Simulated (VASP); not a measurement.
The system is TaSb.

```
CELL_PARAMETERS angstrom
3.59683 -0.08012 -0.11705
-0.08012 3.69629 -0.10047
-0.11705 -0.10047 3.53710
ATOMIC_POSITIONS crystal
Sb 0.99314 0.99948 0.99034
Ta 0.49732 0.49664 0.54181
```

The cell was built by a generator and needn't be a form met in nature.

* Program: VASP 6.6.1
* Task: relaxation of cell and atoms
* Functional: r2SCAN
* Potentials or basis: VASP PAW PBE potentials, release 64 (Sb, Ta_pv)
* Cutoff: 600 eV
* k mesh: 5 × 5 × 5, shifted
* Occupations: gaussian, width 0.1315 eV
* Spin: no spin polarisation

At the start: pressure -16.6 GPa; volume 23.46 Å³/atom.

Problem. Where does the relaxation end?

Solution. Over 14 steps the energy falls by 306.7 meV/atom and the volume is 19.67 Å³/atom (-16.2 %); space group Pm-3m (No. 221, to 0.05 Å).

Step by step:
| step | energy change (eV) | largest force (eV/Å) | pressure (GPa) | volume (Å³) |
| --- | --- | --- | --- | --- |
| 1 | 0.0000 | 0.5576 | -16.59 | 46.91 |
| 2 | 0.4303 | 1.7388 | 50.71 | 32.23 |
| 3 | -0.4918 | 0.8684 | 0.39 | 39.77 |
| 4 | -0.4932 | 0.8848 | 1.34 | 39.52 |
| 5 | -0.5820 | 0.5753 | 1.39 | 39.16 |
| 6 | -0.5821 | 0.5721 | 1.45 | 39.14 |
| 7 | -0.6027 | 0.2097 | -2.32 | 40.00 |
| 8 | -0.6027 | 0.2169 | -2.26 | 39.98 |
| 9 | -0.6104 | 0.1173 | 1.27 | 39.05 |
| 10 | -0.6122 | 0.0805 | 0.15 | 39.32 |
| 11 | -0.6132 | 0.0446 | 0.00 | 39.36 |
| 12 | -0.6133 | 0.0317 | -0.08 | 39.38 |
| 13 | -0.6133 | 0.0328 | -0.07 | 39.37 |
| 14 | -0.6134 | 0.0142 | 0.10 | 39.33 |

Final structure:
```xyz
2
Lattice="3.3903 0.0002 0.0009 -0.0003 3.4213 0.0003 -0.0008 0.0000 3.3909" Properties=species:S:1:pos:R:3 pbc="T T T"
Sb    3.3738    3.4150    0.0569
Ta    1.6784    1.7039    1.7493
```

Caveat: the volume moved by over 15 % at a fixed basis, so the end points are rough; the PAW data sets were made with another functional, which shifts forces and pressure a little.

The r2SCAN cell relaxation behind this (2 atoms in its input) took 19 min on one MPI rank of AMD EPYC 7R13 (Zen 3). Launch command: `mpirun -np 1 vasp_std > vasp.out`. The host was shared with other jobs.
